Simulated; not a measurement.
Be$_{2}$Mo (C15 type) from its elements: all-electron against pseudopotential results

```
CELL_PARAMETERS angstrom
0.00000 3.14992 3.14992
3.14992 0.00000 3.14992
3.14992 3.14992 0.00000
ATOMIC_POSITIONS crystal
Mo 0.12500 0.12500 0.12500
Mo 0.87500 0.87500 0.87500
Be 0.50000 0.50000 0.50000
Be 0.50000 0.50000 0.00000
Be 0.50000 0.00000 0.50000
Be 0.00000 0.50000 0.50000
```

The cell comes from a relaxation on PAW files under the same functional, begun from a prototype that needn't be the stable phase.

Level of theory: DFT with PBE, scalar-relativistic, in the program; a Γ-centred 9×9×9 k mesh, Fermi–Dirac smearing of 0.05 eV, no spin polarisation. LAPW: all electrons, basis error target 1 meV/atom; PAW: frozen-core files, cutoff 420 eV.

The elements are taken as Be hcp, Mo bcc, each relaxed on PAW files under the same functional and computed by the same method as the compound; zero-point and thermal terms are left out.

Question: What is the formation energy by LAPW, and how far do the other methods lie from it?

Answer: -0.310 eV/atom; PAW +0.2 meV/atom. The compound is bound against these elements; other compounds of the system weren't compared.

Question: Give the LAPW value for one formula unit in kJ/mol.

Answer: -0.310 eV/atom × 3 atoms × 96.485 kJ/(mol·eV) = -89.7 kJ/mol, at zero temperature and without zero-point motion.

Question: What Bader charges does the PAW density give?

Answer: Mo1 -0.47 e, Be3 +0.24 e.

Cost: of two timed runs behind this (inputs of 6 atoms), the shorter needed 21 s of wall time and the longer 24 s, on 2 threads of Arm Neoverse V2. Launch command: `dft run input.yaml --threads 2 --pin off --max-ram 5120MiB --backend cpu --events-out ev --progress --plain --runs-dir out`. The hosts were shared with other jobs. The program was a development build.
